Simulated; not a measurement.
Free-standing sheet of CaBrCl (a trial structure of the 1T type), cell area 14.833 Å²:

```yaml
crystal:
  lattice:
    - [4.13855, 0.00000, 0.00000]
    - [-2.06928, 3.58409, 0.00000]
    - [0.00000, 0.00000, 32.00000]
  periodic: [true, true, false]
  atoms:
    - { symbol: Ca, position: [0.00000, 0.00000, 0.50258] }
    - { symbol: Cl, position: [0.33333, 0.66667, 0.54561] }
    - { symbol: Br, position: [0.66667, 0.33333, 0.45181] }
```

Computed with DFT PBE+D3(BJ), scalar-relativistic, plane waves, PAW. Settings: cutoff 420 eV, Γ-centred mesh 6×6×1 on the computed 3-atom cell, Gaussian smearing of 0.02 eV; no spin polarisation. The sheet is isolated along c (Coulomb cut-off).

In an external field along +c, atoms held, its energy changes by -10.738 meV a cell at +0.2 V/Å and by -2.251 meV at −0.2 V/Å.

Problem. What dipole and polarisability along c does the sheet have?

Solution. ΔE = −pF − αF²/2. The odd part gives p = −[ΔE(+F) − ΔE(−F)]/(2F) = 0.0212 e·Å a cell (0.102 D; the two faces differ). The even part gives α = −[ΔE(+F) + ΔE(−F)]/F² = 0.3247 e·Å²/V.

Problem. What thickness does that polarisability stand for?

Solution. α/(ε0·A) = 0.3247 × 180.95/14.833 = 3.96 Å. For a slab of thickness t and dielectric constant ε this equals t(1 − 1/ε), so it is the thickness over which the sheet would screen the field wholly.

Problem. Predict the energy change at +0.35 V/Å.

Solution. −p·0.35 − α·0.35²/2 = -27.32 meV; the calculation gives -27.32 meV, so the response is still linear.

Run times: 4 timed runs behind this (PBE+D3(BJ) single point; inputs of 3 atoms) needed 18 to 51 s of wall time each, on one thread (processor not recorded). Launch command: `dft run input.yaml --threads 1 --pin off --max-ram 3072MiB --backend cpu --events-out ev --progress --plain --runs-dir out`. The program was a development build.
